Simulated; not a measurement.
The calculation used DFT PBE, scalar-relativistic, plane waves, PAW. Cutoff 420 eV, Γ-centred meshes of about 0.25 Å⁻¹ or finer for metals and 0.3 Å⁻¹ for insulators (2π included), Gaussian smearing. No spin polarisation.

Temperature and zero-point effects are left out.

Compare these two cells of ScAgSbCl, each relaxed at this level.

A.

```cif
data_structure
_symmetry_space_group_name_H-M 'P4mm'
_symmetry_Int_Tables_number 99
_cell_length_a 4.1691
_cell_length_b 4.1691
_cell_length_c 5.5510
_cell_angle_alpha 90.000
_cell_angle_beta 90.000
_cell_angle_gamma 90.000
_cell_volume 96.48
loop_
_atom_site_label
_atom_site_type_symbol
_atom_site_symmetry_multiplicity
_atom_site_Wyckoff_symbol
_atom_site_fract_x
_atom_site_fract_y
_atom_site_fract_z
_atom_site_occupancy
Sc1 Sc 1 a 0.00000 0.00000 0.90055 1
Ag1 Ag 1 b 0.50000 0.50000 0.28683 1
Sb1 Sb 1 b 0.50000 0.50000 0.79723 1
Cl1 Cl 1 a 0.00000 0.00000 0.34471 1
```

B.

```cif
data_structure
_symmetry_space_group_name_H-M 'Pmmm'
_symmetry_Int_Tables_number 47
_cell_length_a 3.3561
_cell_length_b 5.0038
_cell_length_c 5.4134
_cell_angle_alpha 90.000
_cell_angle_beta 90.000
_cell_angle_gamma 90.000
_cell_volume 90.91
loop_
_atom_site_label
_atom_site_type_symbol
_atom_site_symmetry_multiplicity
_atom_site_Wyckoff_symbol
_atom_site_fract_x
_atom_site_fract_y
_atom_site_fract_z
_atom_site_occupancy
Sc1 Sc 1 c 0.00000 0.00000 0.50000 1
Ag1 Ag 1 e 0.00000 0.50000 0.00000 1
Sb1 Sb 1 b 0.50000 0.00000 0.00000 1
Cl1 Cl 1 g 0.00000 0.50000 0.50000 1
```

Question: Which form is favoured at zero pressure, and by what margin per atom?

Answer: A is lower, by 65 meV/atom. A has space group P4mm (No. 99), 24.1 Å³/atom and no gap on its mesh; B has space group Pmmm (No. 47), 22.7 Å³/atom and no gap. Counting Ag, Sb or Sc atoms around Cl (for each partner element, those within 1.25 times its shortest distance or 1.15 times the sum of covalent radii, where it is the nearest in units of that sum or under 1.3; a plus sign parts groups by distance over the sum of covalent radii), A has Cl 1+5 and B has Cl 2+2. The lower one is the more open, so pressure narrows the difference. In A, around Sc lie 1 Cl at 2.47 Å, 4 Sb at 3.00 Å and 1 Cl at 3.09 Å; Ag is surrounded by 2 Sb at 2.72–2.83 Å and 4 Cl at 2.97 Å; Sb has 2 Ag at 2.72–2.83 Å and 4 Sc at 3.00 Å; Cl is surrounded by 1 Sc at 2.47 Å, 4 Ag at 2.97 Å and 1 Sc at 3.09 Å. In B, Sc has 2 Cl at 2.50 Å and 4 Sb at 3.18 Å; around Ag lie 2 Cl at 2.71 Å and 4 Sb at 3.01 Å; Sb is surrounded by 4 Ag at 3.01 Å, 4 Sc at 3.18 Å and 2 Sb at 3.36 Å; Cl has 2 Sc at 2.50 Å and 2 Ag at 2.71 Å. Both come from trial cells of a structure search, whose lowest cell (R-3m, 26.4 Å³/atom) lies 126 meV/atom below the lower of the two.

These runs have no spin–orbit coupling, which can matter for Sb. The zero gap of P4mm, Pmmm may come from the functional, which often closes small gaps, or the cell may be a true semimetal. Trial moments fell under 0.15 μB along the way in P4mm and Pmmm; another start might hold them. Cells relaxed within their symmetry can be saddle points. Some types were kept out of the candidates beforehand, so the set may lack a known form.

Wall-clock times, where recorded: PBE single point (4 runs, 4 atoms), 17 to 27 s each; PBE cell relaxation (3 runs, 4 to 8 atoms), 50 s to 4.1 min each. They ran on one thread of Intel Xeon at 2.7 GHz. Launch command: `dft run input.yaml --threads 1 --pin off --max-ram 2560MiB --backend cpu --events-out ev --progress --plain --runs-dir out`. This isn't a like-for-like benchmark. The hosts were shared, so the times are rough. The program was a development build.
